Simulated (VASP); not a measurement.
Here is a VASP 6.6.1 calculation.

File INCAR:

```
SYSTEM = NiO
ALGO = Normal
EDIFF = 1E-6
ENCUT = 520
ISIF = 2
ISMEAR = 0
LASPH = .TRUE.
LCHARG = .TRUE.
LDAU = .TRUE.
LDAUJ = 0 0
LDAUL = 2 -1
LDAUPRINT = 1
LDAUTYPE = 2
LDAUU = 3 0
LELF = .TRUE.
LMAXMIX = 4
LMIXTAU = .TRUE.
LREAL = .FALSE.
LVHAR = .TRUE.
LWAVE = .FALSE.
METAGGA = R2SCAN
NELM = 120
PREC = Accurate
SIGMA = 0.05
```

KPOINTS

```
k-points
0
G
  8 8 7
  0 0 0
```

Contents of POSCAR:

```
NiO
1.0
    2.7830607900      0.0000000000      0.0000000000
   -1.3915303900      2.4102013400      0.0000000000
    0.0000000000      0.0000000000      2.7161294400
Ni O
1 1
Direct
    0.0000000000      0.0000000000      0.0000000000
    0.6666666667      0.3333333333      0.5000000000
```

Potentials or basis: VASP PAW PBE potentials, release 64 (Ni, O).

The run is started by

```console
$ cat potpaw_PBE.64/Ni/POTCAR potpaw_PBE.64/O/POTCAR > POTCAR
$ mpirun -np 1 vasp_std > vasp.out
```

(1) Predict the pressure.

(2) Predict the band gap on the k mesh.

Results:

(1) -12.9 GPa.

(2) none (metal or under the smearing width).

Caveat: the PAW data sets were made with another functional, which shifts forces and pressure a little; the run has no spin polarisation; U without spin polarisation on a metal has little footing.

Cost: the r2SCAN+U single point behind this (2 atoms in its input) needed 34 s on one MPI rank of Intel Xeon Platinum 8488C (Sapphire Rapids). The host was shared, so the time is rough.
